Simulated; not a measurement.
Computed with DFT PBE, scalar-relativistic, plane waves, PAW. Settings: cutoff 420 eV, Γ-centred meshes spaced at most about 0.3 Å⁻¹, and about 0.25 Å⁻¹ or finer for metals (2π included), Gaussian smearing. No spin polarisation.

Temperature and zero-point effects are left out.

Two forms of Hf2SnS2 were relaxed alike.

A.

```
Hf Sn S
1.0
     4.12714    0.00000    0.00000
    -2.06357    3.57421    0.00000
     0.00000    0.00000    7.42958
Hf Sn S
2 1 2
Cartesian
  0.0000 2.3828 5.5653
  2.0636 1.1914 1.8643
  0.0000 0.0000 0.0000
  0.0000 2.3828 2.8076
  2.0636 1.1914 4.6220
```

B.

```
Hf Sn S
1.0
    -2.07914    2.07914    6.23093
     2.07914   -2.07914    6.23093
     2.07914    2.07914   -6.23093
Hf Sn S
2 1 2
Direct
  0.63095 0.63095 0.00000
  0.36905 0.36905 0.00000
  0.00000 0.00000 0.00000
  0.75000 0.25000 0.50000
  0.25000 0.75000 0.50000
```

**Question.** Which is lower in energy, and by how much?

**Answer.** A is lower, by 111 meV/atom. A has space group P-3m1 (No. 164), 21.9 Å³/atom and no gap on its mesh; B has space group I4/mmm (No. 139), 21.5 Å³/atom and no gap. Counting S atoms around Hf and Sn (those within 1.25 times the shortest such distance or 1.15 times the sum of covalent radii; the shortest distance is added where it is long for a bond), A has Hf 4, Sn 6 from 3.7 Å and B has Hf 4, Sn 8 from 3.7 Å. Both come from invented guesses.

These runs have no spin–orbit coupling, which can matter for Hf. Cells relaxed within their symmetry can be saddle points.
